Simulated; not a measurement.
## CsCl-type LaTe

The computed numbers are results of PBE, scalar-relativistic (no spin polarisation) in a plane-wave PAW code at 420 eV, Γ-centred 10×10×10 mesh, 0.05 eV Gaussian smearing. The datasets are the program's generated set soft_2.

```yaml
crystal:
  lattice:
    - [3.93839, 0.00000, 0.00000]
    - [0.00000, 3.93839, 0.00000]
    - [0.00000, 0.00000, 3.93839]
  atoms:
    - { symbol: La, position: [0.00000, 0.00000, 0.00000] }
    - { symbol: Te, position: [0.50000, 0.50000, 0.50000] }
```

The start was a prototype's sites filled with these elements. The Crystallography Open Database lists the compound in space group Fm-3m (rock salt), so this is a trial structure.

Cell and atoms are those of this level's equilibrium.

The cell has space group Pm-3m (read at 0.01 Å). In it the stress is -0.07, -0.07, -0.07, 0.00, 0.00, 0.00 GPa and the largest force component 0.000 eV/Å. Each change below starts from this cell, without further relaxation. Stress is in GPa, positive in compression, in the order xx, yy, zz, yz, xz, xy; energies are counted from the cell above and are free energies with the smearing's entropy, which match forces and stress in a metal.

Problem. One atom was moved along a Cartesian axis, and these forces appeared. Which atom, and about how far?
```
atom  Fx (eV/Å)     Fy      Fz
 La1      0.000  0.000  -0.331
 Te2      0.000  0.000   0.331
```

Solution. Atom 1 (La) is moved by 0.12 Å along z; the energy changes by 19.8 meV per cell. Moving the other atom the opposite way is the same thing.

Problem. What happens when atom 1 (La) is moved by 0.02 Å along x?

Solution. The energy changes by 0.5 meV per cell, and the force on it along the shift is -0.055 eV/Å (−F/u = 2.75 eV/Å²). Stress: -0.06, -0.06, -0.06, 0.00, 0.00, 0.00.
```tsv
atom	Fx (eV/Å)	Fy	Fz
La1	-0.055	0.000	0.000
Te2	0.055	0.000	0.000
```

Problem. What stress follows from an engineering strain of -2 % in xx, atoms carried along?

Solution. 2.09, 0.70, 0.70, 0.00, 0.00, 0.00 GPa; the energy changes by 7.5 meV per cell.
The change of the stress over the strain gives a clamped-atom stiffness of about 108 GPa for this component, a secant value that lies under the elastic constant in tension and over it in compression, by several per cent for each per cent of strain.
In a harmonic crystal the energy would rise by V(½Cε² − σ₀ε), with σ₀ the stress of the unstrained cell, = 7.7 meV, which matches.

Problem. A single strain component, atoms carried along, gave the stress -0.05, -0.07, -0.05, 0.00, -0.26, 0.00. Which component, and about how large?

Solution. An engineering strain of 1 % in xz; the energy changes by 0.5 meV per cell.

Problem. All atoms and the cell are disturbed at random:
```xyz
2
Lattice="3.9127 -0.0375 0.0342 -0.0375 3.9394 0.0167 0.0342 0.0167 4.0154" Properties=species:S:1:pos:R:3 pbc="T T T"
La   -0.0020    0.0098    0.0207
Te    1.9566    1.9495    2.0125
```
Give the energy change, the stress and the forces.

Solution. 12.9 meV per cell; stress 0.01, -0.43, -1.64, -0.20, -0.44, 0.48 GPa.
```tsv
atom	Fx (eV/Å)	Fy	Fz
La1	0.017	-0.042	-0.103
Te2	-0.017	0.042	0.103
```

Problem. All atoms and the cell are disturbed at random:
```xyz
2
Lattice="3.9112 0.0191 -0.0548 0.0191 3.9366 0.0046 -0.0548 0.0046 3.9008" Properties=species:S:1:pos:R:3 pbc="T T T"
La    0.0613   -0.1130    0.0037
Te    1.8765    2.0932    1.9216
```
Give the energy change, the stress and the forces.

Solution. 119.8 meV per cell; stress 2.42, 1.70, 2.75, -0.34, 1.07, -1.60 GPa.
```
atom  Fx (eV/Å)      Fy      Fz
 La1     -0.487   0.759  -0.121
 Te2      0.487  -0.759   0.121
```

Scalar-relativistic only: spin–orbit splittings of the heavy atoms' levels are missing. The cell is a metal with an odd number of electrons, and spin polarisation wasn't tried.

Run times: 7 timed runs behind this (PBE single point; inputs of 2 atoms) took 3.4 to 26 s of wall time each (median 9 s), on 2 threads of Arm Neoverse V2. Launch command: `dft run input.yaml --threads 2 --pin off --max-ram 2662MiB --backend cpu --events-out ev --progress --plain --runs-dir out`. The hosts were shared with other jobs. The program was a development build.
